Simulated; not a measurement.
An input and the part of its output that reports the observables at the nuclei.

The cell is a COD entry, relaxed with PBE at fixed cell and then changed (z stretched by 3 %, ions relaxed).

```yaml
crystal:
  lattice:
    - [2.9670011375, 0.0, 0.0]
    - [-1.4835005688, 2.5694983581, 0.0]
    - [0.0, 0.0, 5.70414]
  atoms:
    - { symbol: Nb, position: [0.3333333333, 0.6666666667, 0.25], spin: 2.0 }
    - { symbol: Nb, position: [0.6666666667, 0.3333333333, 0.75], spin: 2.0 }
    - { symbol: "N", position: [0.0, 0.0, 0.0] }
    - { symbol: "N", position: [0.0, 0.0, 0.5] }
magnetization:
  spin_polarized: true
kpoints:
  mp_grid: { grid: [18, 18, 9] }
scf:
  occupations: { method: fermi_dirac, width: 0.05 }
hamiltonian:
  xc: pbe
  pseudopotentials: { kind: paw }
output:
  forces: true
  stress: true
  populations: true
  efg:
    quadrupole_moments_barn: { Nb: -0.32, "N": 0.02044 }
    contact_densities: true
relax:
  f_tol: 0.02
  max_steps: 60
```

```sh
dft run input.yaml --threads 1 --pin off --max-ram 3072MiB --backend cpu --events-out ev --progress --plain --runs-dir out
```

The run relaxes the ions first, and the block belongs to the relaxed positions.

Of the output, the block on the nuclei alone is shown; the set-up, the SCF iterations, energies, forces and stress are cut. One atom of each set with nearly equal values is shown.

```
--- PAW observables at the nuclei: V_zz in 10²¹ V/m², potentials from the cell's mean, atoms counted from 1 ---
  atom   1  Nb V_zz =    +4.086762   η = 0.0000   by run symmetry: allowed   C_q = -31.6216 MHz
            electrostatic potential = -6144.745563 V   contact ρ = 540903.735570 e/Å³   contact ρ_s (e/Å³): all electrons +0.000004, valence +0.000003
  atom   3  N  V_zz =    -0.366188   η = 0.0000   by run symmetry: allowed   C_q = -0.1810 MHz
            electrostatic potential = -525.431651 V   contact ρ = 1414.338070 e/Å³   contact ρ_s (e/Å³): all electrons +0.000001, valence +0.000001
```

The relaxation (1 step) took 18 s of wall time (18 s of CPU time) and 0.66 GiB at its peak, on 1 thread of AMD EPYC 9R14 (Zen 4) (x86_64; 16 cores open to the job, memory cap 3.0 GiB, no GPU), a shared host with a load of 0.5 a core.

With no gap above 0.1 eV, as in a metal, the gradients can converge slowly in k. Without spin–orbit coupling (the program notes it for Nb) the gradients can shift by some per cent, and by up to a factor of two, as the program warns. The start moments die out, and the run ends without spin.
